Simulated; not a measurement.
Here is an unrelaxed guess for Co3Si4Ru.

```
Co Si Ru
1.0
    -2.97707    2.97707    2.97707
     2.97707   -2.97707    2.97707
     2.97707    2.97707   -2.97707
Co Si Ru
3 4 1
Direct
  0.50000 0.00000 0.50000
  0.50000 0.50000 0.00000
  0.00000 0.50000 0.50000
  0.00000 0.50000 0.00000
  0.50000 0.50000 0.50000
  0.00000 0.00000 0.50000
  0.50000 0.00000 0.00000
  0.00000 0.00000 0.00000
```

Level of theory: DFT PBE, scalar-relativistic, plane waves, PAW. Plane waves to 420 eV, a k mesh through Γ of 4×4×4 on the computed 8-atom cell and Gaussian smearing (0.10 eV); collinear spin from starting moments 3.0 3.0 3.0 0.0 0.0 0.0 0.0 0.0 μB.

Energies over the elements count from the elements' standard structures at the same level, with no fitted energy shifts.

**Question.** What does a single point on this coarse mesh give?

**Answer.** The pressure is -21.2 GPa (it wants to contract), the largest force is 0.00 eV/Å (symmetry fixes the atoms), and the energy is −0.27 eV/atom against the elements. The shortest distance is 2.58 Å.

**Question.** Is it a good guess?

**Answer.** A fair one: relaxing gains about 0.13 eV/atom (the start's value is from the coarse mesh, so the gain is rough) in 8 ionic steps and ends at −0.40 eV/atom on the finer mesh. The symmetry stays Im-3m (No. 229). The volume per atom shrinks by 13.2 %, from 13.2 to 11.4 Å³. The shortest distance goes from 2.58 Å (Co–Si and Si–Ru) to 2.46 Å (Co–Si and Si–Ru). Conventional cell: a = 5.679 Å. Co has 8 Si at 2.46 Å, 2 Ru at 2.84 Å and 4 Co at 2.84 Å; Si is surrounded by 2 Ru at 2.46 Å, 6 Co at 2.46 Å and 6 Si at 2.84 Å; around Ru lie 8 Si at 2.46 Å and 6 Co at 2.84 Å.

The last run used collinear spin, a 10×10×10 mesh for its 8-atom cell and Gaussian smearing of 0.10 eV. The magnetic state reached may not be the lowest. The relaxation can't lower the symmetry of the start, and the grade says only how near the guess is to its own end. Symmetry constrained the relaxation, so the result can be a saddle point. Another cell of Co3Si4Ru relaxed alike, in P4/mmm, lies 40 meV/atom lower, so this cell isn't the stable form at this level.

Wall time of the runs with 8 atoms in the input, where recorded: PBE single point, 9.9 s; PBE cell relaxation (3 runs), 37 s to 7.2 min each. They ran on one thread of Arm Neoverse V2. Launch command: `dft run input.yaml --threads 1 --pin off --max-ram 2560MiB --backend cpu --events-out ev --progress --plain --runs-dir out`. Each time covers all that its run computed. The hosts were shared with other jobs. The program was a development build.
